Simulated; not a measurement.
## Structures of In₃Sb₂: which is lowest?

Plane-wave DFT with scalar-relativistic PAW potentials, cutoff 420 eV, Γ-centred meshes chosen by cell and gap, Gaussian smearing with energies taken to zero width. Every cell was relaxed (cell and atoms) in a run of its own, within the symmetry of its start. Functional: PBE.

Relaxed structures (starts from databases or built by putting these elements on another compound's sites):
A. R-3m, 5 atoms in the computed cell, a = 4.375 Å, c = 26.697 Å; sites (symmetry × multiplicity) In -3m × 3 + 3m × 6, Sb 3m × 6; start: built
B. Pn-3m, 10 atoms in the computed cell, a = 7.124 Å; sites (symmetry × multiplicity) In -42.m × 6, Sb .-3m × 4; start: built
C. P-3m1, 5 atoms in the computed cell, a = 4.976 Å, c = 7.401 Å; sites (symmetry × multiplicity) In -3m. × 1 + 3m. × 2, Sb 3m. × 2; start: built

Question: Rank them by energy. Could pressure change the order?

Answer:
| structure | group | E − E(lowest) (meV/atom) | V (Å³/atom) | gap on mesh (eV) |
| --- | --- | --- | --- | --- |
| C | P-3m1 | 0.0 | 31.74 | 0.00 |
| A | R-3m | 13.5 | 29.50 | 0.00 |
| B | Pn-3m | 94 | 36.15 | 0.00 |

C is lowest, 14 meV/atom under A. A is denser by 2.24 Å³/atom, so pressure favours it: ΔE/ΔV, with ΔE in eV and 1 eV/Å³ = 160.2 GPa, gives about 1.0 GPa for equal enthalpy if both cells were rigid, a rough figure since the two compress differently. Other structures may lie lower than all of these, and vibrations aren't counted.

Spin-orbit coupling is left out, which matters for the bands of heavy elements.

Timing: 3 timed runs behind this (PBE cell relaxation; inputs of 5 to 10 atoms) took 36 s to 9.1 min of wall time each, on one thread of Intel Xeon 6975P-C (Granite Rapids) or Intel Xeon Platinum 8488C (Sapphire Rapids). Launch command: `dft run input.yaml --threads 1 --pin off --max-ram 2560MiB --backend cpu --events-out ev --progress --plain --runs-dir out`. The hosts were shared, so the times are rough. The program was a development build.
